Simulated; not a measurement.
Cu Kα1 powder pattern (kinematic, no thermal factors).
2θ (°) (relative intensity): 20.60 (100), 41.90 (9), 42.28 (2), 43.62 (8), 47.47 (3), 53.41 (3), 61.04 (1), 64.87 (2), 70.10 (1), 78.24 (4), 81.04 (2), 85.65 (3)

The pattern is computed from a structure relaxed with DFT PBE, scalar-relativistic, plane waves, PAW. No spin polarisation. Its elements are C.

Question: Give the structure.

Answer: C.
Space group Fmmm (No. 69). a = 2.466 Å, b = 4.272 Å, c = 8.618 Å, α = 90.00°, β = 90.00°, γ = 90.00°
```
atom  site  symmetry       x       y       z
   C    8h       m2m  0.5000  0.1667  0.0000
```

A pattern alone doesn't exclude other cells with like lines; this is the one computed.

The cell was found from a structure generator's guess, not taken from experiment. No dispersion correction is applied, so the spacing between layers, chains or molecules is poorly fixed.

Wall time of the runs with 2 atoms in the input, where recorded: PBE cell relaxation, 15 s; PBE single point, 33 s. They ran on one thread of Arm Neoverse V1. This isn't a like-for-like benchmark. The hosts were shared, so the times are rough. The program was a development build.
